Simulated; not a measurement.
KH: a prediction, then the measurements

Theory: DFT PBE, scalar-relativistic, plane waves, PAW.

Plane waves to 420 eV, a k mesh through Γ of 8×8×8 on the computed 2-atom cell and Gaussian smearing (0.02 eV); no spin polarisation.

Relaxed structure:

```yaml
crystal:
  lattice:
    - [0.00000, 2.85016, 2.85016]
    - [2.85016, 0.00000, 2.85016]
    - [2.85016, 2.85016, 0.00000]
  atoms:
    - { symbol: K, position: [0.50000, 0.50000, 0.50000] }
    - { symbol: H, position: [0.00000, 0.00000, 0.00000] }
```

* Space group: Fm-3m (No. 225)
* Volume per atom: 23.15 Å³
* Formation energy from the elements' standard states (uncorrected): -0.201 eV/atom
* Kohn–Sham band gap: 3.43 eV
* Orbital (Löwdin) character of the top 1 eV of the valence band: H 1s 82 %, K 4s 14 %
* Bader charge by site (e): K (1 in the cell) 0.76, H (1 in the cell) -0.76

**Against measurements.**

A measured lattice constant a of KH is 5.7 Å (a printed reference work (textbook)); the calculated 5.700 Å misses it by 0.0 %. The calculation is for 0 K without zero-point motion.

The cell was reached from a generator's guess, though it ends in a space group that the Crystallography Open Database lists for this formula. Kohn–Sham gaps at this level usually fall short of measured ones.

Wall time of the runs with 2 atoms in the input, where recorded: PBE cell relaxation, 2.8 s; PBE single point, 7.2 s. They ran on one thread of Arm Neoverse V1. Launch command: `dft run input.yaml --threads 1 --pin off --max-ram 2560MiB --backend cpu --events-out ev --progress --plain --runs-dir out`. This isn't a like-for-like benchmark. The hosts were shared with other jobs. The program was a development build.
